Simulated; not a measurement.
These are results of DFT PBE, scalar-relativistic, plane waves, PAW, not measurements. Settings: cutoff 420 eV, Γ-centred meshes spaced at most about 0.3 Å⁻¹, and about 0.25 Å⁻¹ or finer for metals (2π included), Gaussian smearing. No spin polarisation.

These are static total energies at zero pressure.

Question: Order these relaxed structures of CdPtF3 by energy, lowest first, with the energy over the lowest of them.
1.

Space group P4/mmm (No. 123). a = 4.627 Å, b = 4.627 Å, c = 3.947 Å, α = 90.00°, β = 90.00°, γ = 90.00°
| atom | site | symmetry | x | y | z |
| --- | --- | --- | --- | --- | --- |
| Cd | 1d | 4/mmm | 0.5000 | 0.5000 | 0.5000 |
| Pt | 1a | 4/mmm | 0.0000 | 0.0000 | 0.0000 |
| F | 2f | mmm. | 0.0000 | 0.5000 | 0.0000 |
| F | 1c | 4/mmm | 0.5000 | 0.5000 | 0.0000 |

2.

Space group Pm-3m (No. 221). a = 4.340 Å, b = 4.340 Å, c = 4.340 Å, α = 90.00°, β = 90.00°, γ = 90.00°
```json
{"atom": "Cd", "site": "1a", "symmetry": "m-3m", "x": "0.0000", "y": "0.0000", "z": "0.0000"}
{"atom": "Pt", "site": "1b", "symmetry": "m-3m", "x": "0.5000", "y": "0.5000", "z": "0.5000"}
{"atom": "F", "site": "3c", "symmetry": "4/mm.m", "x": "0.5000", "y": "0.5000", "z": "0.0000"}
```

3.

Space group P4mm (No. 99). a = 4.592 Å, b = 4.592 Å, c = 4.239 Å, α = 90.00°, β = 90.00°, γ = 90.00°
```csv
atom,site,symmetry,x,y,z
Cd,1a,4mm,0.0000,0.0000,0.9041
Pt,1b,4mm,0.5000,0.5000,0.7745
F,2c,2mm.,0.5000,0.0000,0.8081
F,1a,4mm,0.0000,0.0000,0.3952
```

Answer: 3 (0 meV/atom), 2 (198 meV/atom), 1 (359 meV/atom). Forms: cell 3 P4mm; cell 2 cubic perovskite type, Pm-3m; cell 1 P4/mmm. Counting F atoms around Cd and Pt (those within 1.25 times the shortest such distance or 1.15 times the sum of covalent radii, 1.27 where that leaves under three; the shortest distance is added where it exceeds 1.18 times the sum of covalent radii): cell 3 has Cd 6, Pt 4 from 2.3 Å; cell 2 has Cd 12 from 3.1 Å, Pt 6; cell 1 has Cd 2, Pt 4 from 2.3 Å. All come from invented guesses. The lowest form computed isn't among them: it has space group Amm2 (No. 38), 16.5 Å³/atom and lies 62 meV/atom below the best shown.

Weakly bound directions are ill-defined at this level, which has no dispersion term (P4/mmm), and this can change margins and order among such cells. Spin–orbit coupling, which can matter for Pt, is left out. In P4mm, Pm-3m, P4/mmm an odd number of electrons in the primitive cell allows no gap without spin; a larger cell or a magnetic state could open one. A magnetic state wasn't ruled out in cells without spin, among them P4mm, Pm-3m, P4/mmm. Cells relaxed within their symmetry can be saddle points. Some types were kept out of the candidates beforehand, so the set may lack a known form.
